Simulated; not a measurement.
Structure optimisation: ytterbium, diamond

Level of theory: DFT, LDA (PW92), plane waves (420 eV) with PAW, scalar-relativistic. (PAW data from PBE, frozen cores regenerated.)

k-point mesh 7×7×7, Fermi-Dirac smearing 0.1 eV, no spin polarisation. Cell and atoms relax.

Starting structure:

```yaml
crystal:
  lattice:
    - [0.0, 3.8197026988, 3.8197026988]
    - [3.8197026988, 0.0, 3.8197026988]
    - [3.8197026988, 3.8197026988, 0.0]
  atoms:
    - { symbol: Yb, position: [0.125, 0.125, 0.125] }
    - { symbol: Yb, position: [0.875, 0.875, 0.875] }
hamiltonian:
  xc: lda
  pseudopotentials:
    kind: paw
    paw:
      Yb: "pseudopotentials/Yb.paw"
basis:
  ecutwfc: 420
  fft_grid_basis: typed
kpoints:
  mp_grid: { grid: [7, 7, 7], shift: [0, 0, 0] }
magnetization:
  spin_polarized: false
scf:
  occupations: { method: fermi_dirac, width: 0.1 }
relax:
  max_steps: 60
  f_tol: 0.01
  cell: {}
```

Problem. What cell does the relaxation end in?

Solution. Fd-3m with a = 8.069 Å; 65.66 Å³ per atom against 55.73 at the start (17.8 %).

Problem. How much energy does the relaxation gain?

Solution. 16.7 meV per atom.

Path of the relaxation (the plane waves are chosen anew near the end, which can shift the energy a little):

```json
{"step": "0", "E − E(final) (meV/atom)": "16.74", "V (Å³/atom)": "55.730", "P (GPa)": "0.53", "max force (eV/Å)": "0.000"}
{"step": "1", "E − E(final) (meV/atom)": "13.17", "V (Å³/atom)": "56.985", "P (GPa)": "0.46", "max force (eV/Å)": "0.000"}
{"step": "2", "E − E(final) (meV/atom)": "3.03", "V (Å³/atom)": "65.664", "P (GPa)": "-0.01", "max force (eV/Å)": "0.000"}
{"step": "3", "E − E(final) (meV/atom)": "0.00", "V (Å³/atom)": "65.664", "P (GPa)": "0.01", "max force (eV/Å)": "0.000"}
```

Cost: the run behind this (2 atoms in its input) needed 11 s (wall time) on 2 threads of Arm Neoverse V1. The command was `dft run input.yaml --threads 2 --pin off --max-ram 5120MiB --backend cpu --events-out ev --progress --plain --runs-dir out`. The host was shared with other jobs. The program was a development build.
